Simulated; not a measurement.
SiGeO4 on the sites of monoclinic HfO2 (relaxed group Pnc2), relaxed with r2SCAN. It is orthorhombic, Pnc2 (No. 30); a = 4.631 Å, b = 4.193 Å, c = 5.176 Å in the conventional setting, 8.38 Å³ an atom. Around Si lie 6 O at 1.75–1.86 Å; around Ge lie 6 O at 1.85–1.90 Å; around O lie 2 Si at 1.78–1.86 Å and 1 Ge at 1.88 Å; around O lie 1 Si at 1.75 Å and 2 Ge at 1.85–1.90 Å.

```cif
data_structure
_symmetry_space_group_name_H-M 'P 1'
_symmetry_Int_Tables_number 1
_cell_length_a 4.6313
_cell_length_b 4.1930
_cell_length_c 5.1763
_cell_angle_alpha 90.000
_cell_angle_beta 90.000
_cell_angle_gamma 90.000
_cell_volume 100.52
loop_
_atom_site_label
_atom_site_type_symbol
_atom_site_fract_x
_atom_site_fract_y
_atom_site_fract_z
_atom_site_occupancy
Si1 Si 0.25000 0.25000 0.65351 1
Ge1 Ge 0.75000 0.75000 0.84119 1
Ge2 Ge 0.75000 0.25000 0.34119 1
Si2 Si 0.25000 0.75000 0.15351 1
O1 O 0.40943 0.51115 0.88519 1
O2 O 0.56821 0.02794 0.61746 1
O3 O 0.56821 0.97206 0.11746 1
O4 O 0.40943 0.48885 0.38519 1
O5 O 0.09057 0.01115 0.38519 1
O6 O 0.93179 0.52794 0.11747 1
O7 O 0.93179 0.47206 0.61747 1
O8 O 0.09057 0.98885 0.88519 1
```

4 runs of a PAW code on this cell differ in the functional (and in the settings that go with it). Levels are in eV from each run's valence top; v1 is the last filled band, c1 the first empty one.

Run A, mean stress -1.7 GPa (compression positive):
```
point     v2     v1    c1    c2
    Γ  -0.22   0.00  5.47  8.91
    X  -0.53  -0.23  7.72  7.99
    S  -0.54  -0.54  7.35  7.35
    Y  -0.30  -0.30  7.63  7.63
```

Run B, mean stress +10.5 GPa (compression positive):
```
point     v2     v1    c1    c2
    Γ  -0.17   0.00  3.52  6.73
    X  -0.47  -0.19  5.62  5.90
    S  -0.44  -0.44  5.29  5.29
    Y  -0.23  -0.23  5.55  5.55
```

Run C, mean stress -1.8 GPa (compression positive):
```
point     v2     v1    c1    c2
    Γ  -0.22   0.00  6.22  9.69
    X  -0.53  -0.24  8.49  8.76
    S  -0.55  -0.55  8.12  8.12
    Y  -0.31  -0.31  8.40  8.40
```

Run D, mean stress 0.0 GPa (compression positive):
```
point     v2     v1    c1    c2
    Γ  -0.18   0.00  4.28  7.55
    X  -0.48  -0.20  6.39  6.70
    S  -0.47  -0.47  6.07  6.07
    Y  -0.25  -0.25  6.34  6.34
```

Task: Match the runs to PBE, r2SCAN, HSE06, PBE0.

Result: A is HSE06, B is PBE, C is PBE0, D is r2SCAN. In order of the gap: PBE 3.52, r2SCAN 4.28, HSE06 5.47, PBE0 6.22 eV. The stress vanishes for r2SCAN, which relaxed the cell.

Values at 0 K without nuclear motion; spin polarisation is off, and the phase may be a hypothetical one.

Spin-orbit coupling is left out.

The program warns that its thresholds are loose for a hybrid's stress.

The meshes of the hybrids are coarse, so their gaps aren't converged to the digits shown.

Wall times with 12 atoms in the input: PBE band structure, 2.6 s; r2SCAN single point, 2.9 s; r2SCAN relaxation, 6.4 s; PBE relaxation, 29 s; HSE06 single point, 45 s; PBE0 single point, 52 s. They ran on one NVIDIA H100 GPU, with 2 threads of AMD EPYC 7R13 (Zen 3). The times give a sense of scale, and aren't a controlled comparison. The hosts were shared, and the program was a development build.
